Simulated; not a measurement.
input.yaml

```yaml
crystal:
  lattice:
    - [2.7505001182, 0.0, 0.0]
    - [-1.3752500591, 2.3820029755, 0.0]
    - [0.0, 0.0, 8.9831333861]
  atoms:
    - { symbol: Pd, position: [0.0, 0.0, 0.0], spin: 0.5 }
    - { symbol: Pd, position: [0.0, 0.0, 0.5], spin: 0.5 }
    - { symbol: Pd, position: [0.3333333333, 0.6666666667, 0.25], spin: -0.5 }
    - { symbol: Pd, position: [0.6666666667, 0.3333333333, 0.75], spin: -0.5 }
hamiltonian:
  xc: revpbe
  pseudopotentials:
    kind: paw
    paw:
      Pd: "pseudopotentials/Pd.paw"
basis:
  ecutwfc: 420
  fft_grid_basis: typed
kpoints:
  mp_grid: { grid: [13, 13, 4], shift: [0, 0, 0] }
magnetization:
  spin_polarized: true
scf:
  occupations: { method: fermi_dirac, width: 0.05 }
relax:
  max_steps: 60
  f_tol: 0.01
  cell: {}
```

and its output:

```
Engine: dft, aarch64-unknown-linux-gnu
Pseudopotentials: kind: paw
Pseudopotential: Pd, paw, valence charge 18, recommended cutoff 420 eV (normal) 
Functional definition: revPBE
  parameter kappa = 1.245
  parameter beta = 0.06672455060314922
  exchange = pbe_x(kappa = kappa, mu = beta*pi^2/3)
  correlation = pbe_c(beta = beta)
Crystal: 4 atoms, lattice volume = 58.855 Å³
Basis set: ecut = 420 eV, 1153 PW (Γ), exchange–correlation on 40×40×128 points (8 copies of the dense FFT grid, shifted against one another)
Bands: 45, of which v1, the nominal top of the filled ones, is band 36 counted from 1 (35 counted from 0)
Symmetry: 24 space group operations
Space group: P63/mmc (ITA 194), of the structure as read, at distance tolerance 3.9e-5 Å
Magnetic group: BNS 194.263 (UNI 1493), of the structure as read, at distance tolerance 3.9e-5 Å
k-points: 63 of 676
Non-local potential: Pd, projectors of the file, l = 0: 2, l = 1: 2, l = 2: 2, l = 3: 1
PAW form: soft (Blöchl's): semilocal exchange-correlation on the pseudo side does not see the compensation charge
PAW frozen core: Pd, regenerated for the run's functional, and the local potential with it (the file was generated under x = pbe(κ = 0.804, μ = 0.2195149727645171), c = pbe(β = 0.06672455060314922))
PAW one-centre angular grid: Pd, 590 points (default); XC on 64 Gauss nodes
Initial density: superposition of atomic densities (chi_scale 0.1, normalization cell)
Starting moments: Σ|m| = 2 μB on 4 of 4 sites
Starting magnetic order: compensated ferrimagnet; no operation exchanges its spin sublattices
Initial wavefunctions: pseudopotential atomic-orbital guess
Functional: x = revpbe(κ = 1.245, μ = 0.2195149727645171), c = pbe(β = 0.06672455060314922)
SCF iter   1: F=—  HF=-27916.350982 eV  |F-HF|=—  |Δ(HF+E_count)|=         —  Δρ=7.73e-2 (↑7.63e-2 ↓7.73e-2)  dr2=1.26e1  dr2_m=2.84e-1  M=0.016 μB ∫|m|=0.756 μB  β_m=0.30  ethr=3.10e-3  ⟨swp⟩=6.2  Hψ=21395  notcnv=0  defer=25
spin=Collinear: Kerker preconditioning applied to the charge; magnetization (m = ρ↑ − ρ↓) channel mixes plain (no charge-response kernel on spin).
SCF iter   2: F=—  HF=-27914.238148 eV  |F-HF|=—  |Δ(HF+E_count)|=    2.11e0  Δρ=4.73e-2 (↑4.68e-2 ↓4.73e-2)  dr2=4.43e0  dr2_m=1.73e-1  M=0.024 μB ∫|m|=0.647 μB  β_m=0.30  ethr=3.10e-3  ⟨swp⟩=2.0  Hψ=9638  notcnv=0  defer=288
SCF iter   3: F=—  HF=-27913.171141 eV  |F-HF|=—  |Δ(HF+E_count)|=    1.07e0  Δρ=2.04e-2 (↑2.00e-2 ↓2.04e-2)  dr2=1.92e-1  dr2_m=1.09e-1  M=0.029 μB ∫|m|=0.543 μB  β_m=0.30  ethr=3.10e-3  ⟨swp⟩=2.3  Hψ=8964  notcnv=0  defer=288
SCF iter   4: F=—  HF=-27913.201690 eV  |F-HF|=—  |Δ(HF+E_count)|=   3.05e-2  Δρ=1.28e-2 (↑1.28e-2 ↓1.10e-2)  dr2=1.72e-2  dr2_m=7.08e-2  M=0.043 μB ∫|m|=0.464 μB  β_m=0.30  ethr=2.67e-4  ⟨swp⟩=2.3  Hψ=11253  notcnv=0  defer=342
...
SCF iter   5: F=—  HF=-27913.368282 eV  |F-HF|=—  |Δ(HF+E_count)|=   6.17e-9  Δρ=1.25e-6 (↑1.20e-6 ↓1.25e-6)  dr2=1.65e-9  dr2_m=4.60e-12  M=0.000 μB ∫|m|=0.000 μB  β_m=0.82  ethr=5.53e-11  ⟨swp⟩=1.0  Hψ=5670  notcnv=0
SCF iter   6: F=-27913.368275 eV  HF=-27913.368275 eV  |F-HF|=6.18e-11  |Δ(HF+E_count)|=   6.43e-6  Δρ=2.13e-7 (↑2.13e-7 ↓1.84e-7)  dr2=2.20e-11  dr2_m=5.25e-12  M=0.000 μB ∫|m|=0.000 μB  ethr=1.00e-12  ⟨swp⟩=2.0  Hψ=19705  notcnv=0
the starting moments were not kept: the SCF closed with an absolute magnetisation of 9.8e-5 μB, where they sum to 2 μB in size (4 sites). That is at most 0.1 of that sum.
SCF 7 converged in 6 iterations: F = -27913.368275 eV  dr2 = 2.20e-11
relax step   7: F+E_penalty+E_count = -27913.36827549 eV  Δ(F+E_penalty+E_count) = -1.305e-3 eV  max|allowed force component| = 3.701e-17 eV/Å  Δτ_max = 0.0000 Å  P = -0.040 GPa  Ω = 62.724 Å³  stress off target by 4.10e-2 GPa  SCF on the basis re-selected at this cell (its energy is not comparable with the rows above)  (6 SCF iters)
basis re-selected at this cell: Δ(F+E_penalty+E_count) = -1.305e-3 eV, ΔP = -0.040 GPa vs the last step (what re-selecting the basis moved, of the pressure what is left beyond the Pulay correction that the steps carried, after the strain that the cell walked since its last selection, with what the two solves' SCF thresholds leave and, on support functions, any second-order correction that the steps lacked; it is no measure of the basis error at this ecutwfc). This SCF's stress stands 4.10e-2 GPa from its target on what of the cell is left free (relax.cell.stress_tol is 5.00e-2 GPa) and its largest allowed force component is 3.70e-17 eV/Å (relax.f_tol is 1.00e-2 eV/Å): within both
SCF converged after 6 iterations
Magnetization: 0.0001 μB (36.0000 up, 36.0000 down)
Absolute magnetization: 0.0001 μB (∫|ρ↑−ρ↓|, with the PAW one-centre terms)
Spin contamination: 0.0000 ħ² per cell (⟨S²⟩ above its minimum at these occupations)
Per-site moments (μB) at R_I (Å): [(2.4756464249133448e-5, 1.1540491288155847), (2.4756464249110544e-5, 1.1540491288155847), (2.2478375486891502e-5, 1.1540491288155847), (2.2478375487014424e-5, 1.1540491288155847)]
Free energy (F): -27913.368275 eV
Harris-Foulkes:  -27913.368275 eV  (|F-HF|=6.18e-11)
Internal energy: -27913.288738 eV  (E = F + TS)
E sigma→0 (E₀):  -27913.328507 eV
Entropy (-TS):   -0.079538 eV (-19.884 meV/atom)
Fermi energy:    18.338922 eV
--- Per-component energies (eV) ---
  E_band       = -637.202061
  E_kinetic    = 2051.809282
  E_local      = -7341.074789  (includes V_loc(G=0)·N_el)
  E_nonlocal   = 867.008750
  E_hartree    = 2972.756962
  E_xc         = -673.688010
  E_vxc        = -844.096185  (∫ρ·V_xc dr)
  E_paw        = -15022.873350  (= ΣΔE_a)
  E_vpaw       = -1316.363772  (= ΣTr[D̂ρ^β])
  E_aug_tail   = 0.000828  (compensation charges beyond the density's cutoff)
  E_ewald      = -10766.915765
  E_core_change = -0.312647  (= ΣΔE_core)
  E_smearing   = -0.079538  (= −TS)
  E_closure    = 0.000000  (closes the sum)
  Σ components = -27913.368275   (vs F -27913.368275, Δ=0.00e0)
--- Forces (eV/Å), atoms counted from 1 ---
  atom   1  Pd     0.00000000     0.00000000    -0.00000000
  atom   2  Pd     0.00000000     0.00000000     0.00000000
  atom   3  Pd    -0.00000000     0.00000000     0.00000000
  atom   4  Pd     0.00000000    -0.00000000    -0.00000000
  max |Σ_I F_I| component: 6.94e-18 eV/Å
--- Stress (GPa, compression-positive) ---
       -0.039651       0.000000       0.000000
        0.000000      -0.039651      -0.000000
        0.000000      -0.000000      -0.040963
  P = ⅓ Tr σ = -0.0401 GPa (-0.401 kbar)
--- Relaxed structure (6 steps of the walk, 6 accepted, 1 SCFs on fresh bases) ---
  F+E_penalty+E_count = -27913.36827549 eV   max|allowed force component| = 3.701e-17 eV/Å   (the final SCF, on the basis selected at the relaxed cell)
  cell:  # Å, volume = 62.7240 Å³
    - [2.7976948577347507, 2.8371587976588673e-36, 0.0]
    - [-1.3988474288673753, 2.422874818835385, 0.0]
    - [0.0, 0.0, 9.25342661737451]
  atoms:
    - { symbol: Pd, position: [5.379335874079168e-34, 5.634733192357512e-34, -3.3568853001509616e-36] }
    - { symbol: Pd, position: [5.37264398665474e-34, 5.650524868360195e-34, 0.5] }
    - { symbol: Pd, position: [0.33333333333333337, 0.6666666666666667, 0.25] }
    - { symbol: Pd, position: [0.6666666666666665, 0.33333333333333337, 0.7500000000000001] }
```

Launched by

```sh
dft run input.yaml --threads 2 --pin off --max-ram 5120MiB --backend cpu --events-out ev --progress --plain --runs-dir out
```

On 2 threads of Arm Neoverse V1 (shared host) this took about 75 s of wall time and 150 s of CPU time.
